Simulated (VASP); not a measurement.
# WS₂: layer in an electric field

WS₂, sheet, 3 atoms in the cell. R2SCAN; PAW potentials S, W_sv (PBE set).

Crystal: single layer, 2H (trigonal prismatic); Vacuum (Å): 14; k-point spacing in the plane (1/Å): 0.16; In-plane mesh in multiples of three: yes; Starting cell: layer relaxed first with the same functional; Layers: 1; Field step (eV/Å): 0.05.

## Input

INCAR.step1:
```
ALGO     = Normal         # electronic algorithm
AMIN     = 0.01         
DIPOL    = 0.5 0.5 0.5  
EDIFF    = 1E-8           # SCF threshold, eV
EFIELD   = -0.05        
ENCUT    = 470            # plane-wave cutoff, eV
IDIPOL   = 3            
ISMEAR   = 0              # smearing method
KPAR     = 4            
LASPH    = True           # aspherical terms in the spheres
LCHARG   = False          # write CHGCAR
LDIPOL   = True         
LMIXTAU  = True         
LREAL    = False          # projectors in reciprocal space
LWAVE    = False          # write WAVECAR
METAGGA  = R2SCAN         # meta-GGA
NELM     = 150            # most SCF steps
PREC     = Accurate       # precision mode
SIGMA    = 0.02           # smearing width, eV
```

INCAR.step2, as INCAR.step1 but for:
```
- EFIELD = -0.05
```

INCAR.step3 changes the same tag again: EFIELD = 0.05.

KPOINTS:
```
Automatic mesh
0
Gamma
  15 15 1
  0 0 0
```

POSCAR:
```
WS2
1.0
    3.1834217393      0.0000000000      0.0000000000
   -1.5917108696      2.7569240972      0.0000000000
    0.0000000000      0.0000000000     17.1191882061
S W
2 1
Direct
    0.0000000000      0.0000000000      0.4088978937
    1.0000000000      1.0000000000      0.5911021063
    0.6666666667      0.3333333333      0.4999977584
```

Commands (each step's output is kept before the next begins):
```
cat potpaw_PBE.64/S/POTCAR potpaw_PBE.64/W_sv/POTCAR > POTCAR
cp INCAR.step1 INCAR
mpirun -np 4 vasp_std > vasp.out
rm WAVECAR CHG
cp INCAR.step2 INCAR
mpirun -np 4 vasp_std > vasp.out
rm WAVECAR CHG
cp INCAR.step3 INCAR
mpirun -np 4 vasp_std > vasp.out
```

## Result

- Polarisability along the normal (Å³ per cell): 3.51
- 4 pi alpha over area (Å): 5.03

Field series:

| EFIELD (eV/Å) | dipole along z (e Å, as printed) | gap on the mesh (eV) |
|---|---|---|
| -0.050 | -0.0122 | 1.900 |
| 0.000 | 0.0004 | 1.900 |
| 0.050 | 0.0122 | 1.900 |

Limits: The ions are held, so this is the electronic part of the response.

VASP 6.6.1 took 924 s on 4 cores (Intel Xeon Platinum 8259CL @ 2.50GHz (Skylake/Cascade Lake)), a shared host.
